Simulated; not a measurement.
Theory: DFT PBE, scalar-relativistic, plane waves, PAW. Settings: cutoff 420 eV, Γ-centred meshes spaced at most about 0.3 Å⁻¹, and about 0.25 Å⁻¹ or finer for metals (2π included), Gaussian smearing. No spin polarisation.

These are static total energies at zero pressure.

Question: Which of these relaxed structures of SnGe3Te4 is the lowest in energy?
A.

```
CELL_PARAMETERS angstrom
4.34322 0.00000 0.00000
0.00000 4.39050 0.00000
0.00000 0.00000 12.86960
ATOMIC_POSITIONS crystal
Sn 0.50000 0.50000 0.14267
Ge 0.00000 0.50000 0.65517
Ge 0.00000 0.00000 0.34642
Ge 0.50000 0.00000 0.84808
Te 0.50000 0.50000 0.37063
Te 0.00000 0.50000 0.86684
Te 0.00000 0.00000 0.13313
Te 0.50000 0.00000 0.63707
```

B.

```
CELL_PARAMETERS angstrom
6.12712 0.00000 0.00000
0.00000 6.12712 0.00000
0.00000 0.00000 6.12712
ATOMIC_POSITIONS crystal
Sn 0.00000 0.00000 0.00000
Ge 0.50000 0.00000 0.50000
Ge 0.50000 0.50000 0.00000
Ge 0.00000 0.50000 0.50000
Te 0.00000 0.50000 0.00000
Te 0.50000 0.50000 0.50000
Te 0.00000 0.00000 0.50000
Te 0.50000 0.00000 0.00000
```

C.

```
CELL_PARAMETERS angstrom
4.43823 0.00000 0.00000
0.00000 4.31303 0.00000
-0.15420 0.00000 12.46622
ATOMIC_POSITIONS crystal
Sn 0.28128 0.00000 0.88260
Ge 0.79168 0.50000 0.63323
Ge 0.71920 0.50000 0.14138
Ge 0.17119 0.00000 0.38238
Te 0.22604 0.00000 0.61009
Te 0.78248 0.50000 0.85895
Te 0.73964 0.50000 0.36586
Te 0.28850 0.00000 0.12551
```

Answer: C. The next of these, B, lies 21 meV/atom higher. Forms: C Pm; B Pm-3m; A Pmm2. Counting Te atoms around Ge and Sn (those within 1.25 times the shortest such distance or 1.15 times the sum of covalent radii, 1.27 where that leaves under three; a plus sign parts nearer from farther groups; the shortest distance is added where it exceeds 1.18 times the sum of covalent radii; a slash parts the counts of unlike sites): C has Sn 5+1, Ge 3+2/3+3; B has Sn 6, Ge 6 from 3.1 Å; A has Sn 5, Ge 1+4. All come from invented guesses. The lowest form computed isn't among them: it has Sn and Ge ordered on rock salt sites, space group R3m (No. 160), 29.4 Å³/atom and lies 10 meV/atom below the best shown.

For metals, differences of a few meV/atom aren't resolved. No dispersion correction is applied, so the spacing and binding between layers, chains or molecules are poorly described (Pmm2), and this can change margins and order among such cells. Spin–orbit coupling, which can matter for Te, is left out. Cells relaxed within their symmetry can be saddle points. Some structure types and database cells were kept out of the candidates from the start, so a known form may be missing.
